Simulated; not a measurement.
MgF2 on the sites of the fluorite structure (relaxed group Fm-3m), relaxed with r2SCAN: the symmetry is Fm-3m (No. 225, cubic); conventional cell a = 4.923 Å, 9.94 Å³ an atom. Around Mg lie 8 F at 2.13 Å; around F lie 4 Mg at 2.13 Å. The primitive cell holds 3 atoms in 29.82 Å³. The cell comes from a prototype generator: it can be a known phase or a hypothetical one. Spin polarisation is off.

Computed values: HSE06 (6×6×6) gives a least gap of 8.70 eV and a least direct gap of 9.41 eV. In PBE's bands the lowest conduction level rises by 0.122 eV from Γ to the point 0.1276 1/Å along Γ–X; the direct gap at Γ is 7.17 eV. PBEsol's static dielectric constant, on its own cell, is 9.9. r2SCAN's ε∞ is 2.06.

(1) At what wavelength does absorption set in by HSE06, excitons left aside?

(2) Estimate the electron mass at Γ from the rise of PBE's conduction level.

(3) With that mass, what binding energy and radius does a hydrogenic donor have?

(4) What refractive index and reflectivity at normal incidence follow, below the gap and above the phonons?

(5) As a gate dielectric 3 nm thick, what equivalent oxide thickness and capacitance would it have, with 3.9 for amorphous SiO₂?

Answers

(1) λ = 1239.84 eV nm/E: 143 nm for the least gap, where it needs phonons and is weak, and 132 nm for direct transitions. That lies in the ultraviolet, so by this gap the crystal is transparent to visible light.

(2) A parabola gives m*/mₑ = (ħ²/2mₑ) k²/ΔE = 3.810 × 0.1276²/0.122 = 0.508. The band flattens away from Γ; with E(1 + E/E_g) = ħ²k²/2m* the mass at the edge is 0.508/(1 + 0.122/7.17) = 0.500 (1/E_g is only a rough value for the bending). It is PBE's mass, and a gap that is too small makes it too light.

(3) E_D = 13.606 eV × m*/ε⁰² = 13.606 × 0.500/9.9² = 69 meV; a_D = 0.529 Å × ε⁰/m* = 10 Å. That is only a cell or two, so the model fails here and the numbers are a rough scale.

(4) n = √2.06 = 1.435; R = ((n − 1)/(n + 1))² = (0.435/2.435)² = 3.2 % a face.

(5) EOT = t × 3.9/κ = 3 × 3.9/9.9 = 1.18 nm; C/A = ε₀κ/t = 8.854 × 9.9/3 = 29.2 fF/µm². This takes the ideal crystal's mean κ, without interface layers.

The meshes of the hybrids are coarse, so their gaps aren't converged to the digits shown.

Time and hardware: 7 timed runs behind this took 0.8 to 32 s of wall time each (median 3.7 s), on 2 threads of AMD EPYC 7R13 (Zen 3), plus one NVIDIA H100 GPU for one of the runs. Of these: PBE band structure (3 atoms), 0.8 s on 2 threads; PBE relaxation (3 atoms), 1.9 s on 2 threads; PBEsol relaxation (3 atoms), 2.2 s on 2 threads; PBEsol phonon run, 3.7 s on 2 threads; r2SCAN relaxation (3 atoms), 4.9 s on 2 threads; HSE06 single point (3 atoms), 32 s on one NVIDIA H100 GPU, with 2 threads. Each time covers all that its run computed. The hosts were shared, and the program was a development build.
